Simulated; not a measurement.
Theory: DFT PBE, scalar-relativistic, plane waves, PAW. Cutoff 420 eV, Γ-centred 10×10×8 mesh (5-atom cell), Gaussian smearing of 0.10 eV, no spin polarisation.

Energies over the elements count from the elements' standard structures at the same level, with no fitted energy shifts.

**Question.** Propose a candidate for a monoclinic metal made of Ge, Ir and Pd, with a formation energy near −0.11 eV/atom and about 15 Å³ per atom, in a cell of 5 atoms.

**Answer.** GeIrPd3, space group Cm (No. 8). Ge has 2 Ir at 2.56 Å, 4 Pd at 2.57–2.61 Å, 1 Ir at 2.89 Å and 5 Pd at 2.89–3.07 Å; Pd on its first site has 1 Ge at 2.57 Å, 6 Pd at 2.63–2.91 Å, 1 Ir at 2.67 Å, 2 Ir at 2.84 Å and 2 Ge at 3.07 Å; Pd on its second site is surrounded by 2 Ge at 2.61 Å, 6 Pd at 2.74–2.91 Å, 3 Ir at 2.88–2.98 Å, 1 Ge at 2.89 Å and 1 Ir at 3.24 Å; Ir has 2 Ge at 2.56 Å, 9 Pd at 2.67–2.98 Å, 1 Ge at 2.89 Å and 1 Pd at 3.24 Å; 1 more site not described.

```
CELL_PARAMETERS angstrom
4.20697 -2.01256 0.00000
4.20697 2.01256 0.00000
-3.47464 0.00000 4.46520
ATOMIC_POSITIONS crystal
Ge 0.00499 0.00499 0.00635
Pd 0.17632 0.17632 0.57098
Pd 0.59906 0.59906 0.82150
Pd 0.81513 0.81513 0.43224
Ir 0.40450 0.40450 0.16893
```

| Item | Value |
| --- | --- |
| Volume per atom | 15.12 Å³ |
| Density | 12.83 g/cm³ |
| Formation energy | −0.11 eV/atom |
| Gap on the 10×10×8 mesh of the 5-atom cell | 0 eV (a metal) |

It was reached by relaxing an invented guess, and it needn't be the stable form of this composition. The answer needn't be unique; the calculation gave this one.

These runs have no spin–orbit coupling, which can matter for Ir. Symmetry constrained the relaxation, so the result can be a saddle point.

Wall times with 5 atoms in the input, where recorded: PBE single point, 79 s; PBE cell relaxation (2 runs), 92 s to 8.3 min each. They ran on one thread of Intel Xeon Platinum 8259CL (Skylake/Cascade Lake). Launch command: `dft run input.yaml --threads 1 --pin off --max-ram 2560MiB --backend cpu --events-out ev --progress --plain --runs-dir out`. Each time covers all that its run computed. The hosts were shared, so the times are rough. The program was a development build.
